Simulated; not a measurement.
Base run

Input (lattice in Å, positions in fractions of it)
```yaml
crystal:
  lattice:
    - [0, 2.4525, 2.4525]
    - [2.4525, 0, 2.4525]
    - [2.4525, 2.4525, 0]
  atoms:
    - { symbol: Dy, position: [-0.004077472, 0.004077472, 0.004077472] }
    - { symbol: "N", position: [0.5, 0.5, 0.5] }
kpoints:
  mp_grid: { grid: [8, 8, 8] }
hamiltonian:
  xc: pbe
  pseudopotentials:
    kind: all_electron
    nuclear_model: point
    lapw: { basis_error: "0.25 meV" }
scf:
  occupations: { method: fermi_dirac, width: 0.1 }
  convergence: { dr2_threshold: "1e-9 eV" }
  max_iter: 300
output:
  forces: true
  stress: true
```

Method: PBE, all-electron LAPW, point nucleus.

It gives a pressure of -3.47 GPa and an rms force of 0.045 eV/Å.

(1) What changes with a first-order correction from the scalar-relativistic equation to Dirac's equation for the inner shells Dy 4p, Dy 4d and those below them?

Results:

(1) The pressure rises by 0.02 GPa, the forces move by 0.0 meV/Å (rms).

The k-mesh is modest, so these values aren't fully converged in k. The open f shell is treated without spin here, so this is a model state and not the ground state.
